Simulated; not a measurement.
The calculation used DFT PBE, scalar-relativistic, plane waves, PAW. Settings: cutoff 420 eV, Γ-centred meshes spaced at most about 0.3 Å⁻¹, and about 0.25 Å⁻¹ or finer for metals (2π included), Gaussian smearing. No spin polarisation.

Temperature and zero-point effects are left out.

Two forms of BaTa3O2 were relaxed alike.

A.

```cif
data_structure
_symmetry_space_group_name_H-M 'R-3m:H'
_symmetry_Int_Tables_number 166
_cell_length_a 5.3745
_cell_length_b 5.3745
_cell_length_c 19.2403
_cell_angle_alpha 90.000
_cell_angle_beta 90.000
_cell_angle_gamma 120.000
_cell_volume 481.31
loop_
_atom_site_label
_atom_site_type_symbol
_atom_site_symmetry_multiplicity
_atom_site_Wyckoff_symbol
_atom_site_fract_x
_atom_site_fract_y
_atom_site_fract_z
_atom_site_occupancy
Ba1 Ba 3 a 0.00000 0.00000 0.00000 1
Ta1 Ta 9 d 0.83333 0.16667 0.16667 1
O1 O 6 c 0.66667 0.33333 0.09071 1
```

B.

```cif
data_structure
_symmetry_space_group_name_H-M 'P6/mmm'
_symmetry_Int_Tables_number 191
_cell_length_a 5.5483
_cell_length_b 5.5483
_cell_length_c 3.6919
_cell_angle_alpha 90.000
_cell_angle_beta 90.000
_cell_angle_gamma 120.000
_cell_volume 98.42
loop_
_atom_site_label
_atom_site_type_symbol
_atom_site_symmetry_multiplicity
_atom_site_Wyckoff_symbol
_atom_site_fract_x
_atom_site_fract_y
_atom_site_fract_z
_atom_site_occupancy
Ba1 Ba 1 a 0.00000 0.00000 0.00000 1
Ta1 Ta 3 g 0.50000 0.00000 0.50000 1
O1 O 2 c 0.33333 0.66667 0.00000 1
```

Problem. Which is lower in energy, and by how much?

Solution. A is lower, by 287 meV/atom. A has space group R-3m (No. 166), 26.7 Å³/atom and no gap on its mesh; B has space group P6/mmm (No. 191), 16.4 Å³/atom and no gap. Counting O atoms around Ba and Ta (those within 1.25 times the shortest such distance or 1.15 times the sum of covalent radii, 1.27 where that leaves under three; the shortest distance is added where it exceeds 1.18 times the sum of covalent radii), A has Ba 6 from 3.6 Å, Ta 2 and B has Ba 6, Ta 4. The lower one is the more open, so pressure narrows the difference. In A, Ba has 6 O at 3.56 Å and 6 Ta at 3.56 Å; around Ta lie 2 O at 2.13 Å, 4 Ta at 2.69 Å and 2 Ba at 3.56 Å; around O lie 3 Ta at 2.13 Å and 3 Ba at 3.56 Å. In B, Ba is surrounded by 6 O at 3.20 Å, 12 Ta at 3.33 Å and 2 Ba at 3.69 Å; Ta is surrounded by 4 O at 2.44 Å, 4 Ta at 2.77 Å, 4 Ba at 3.33 Å and 2 Ta at 3.69 Å; around O lie 6 Ta at 2.44 Å, 3 Ba at 3.20 Å and 3 O at 3.20 Å. Both come from invented guesses. The lowest form computed isn't among them: it has space group Cmmm (No. 65), 18.3 Å³/atom and lies 245 meV/atom below the best shown.

These runs have no spin–orbit coupling, which can matter for Ta. In R-3m, P6/mmm an odd number of electrons in the primitive cell allows no gap without spin; a larger cell or a magnetic state could open one. A magnetic state wasn't ruled out in cells without spin, among them R-3m, P6/mmm. Cells relaxed within their symmetry can be saddle points. Some types were kept out of the candidates beforehand, so the set may lack a known form.
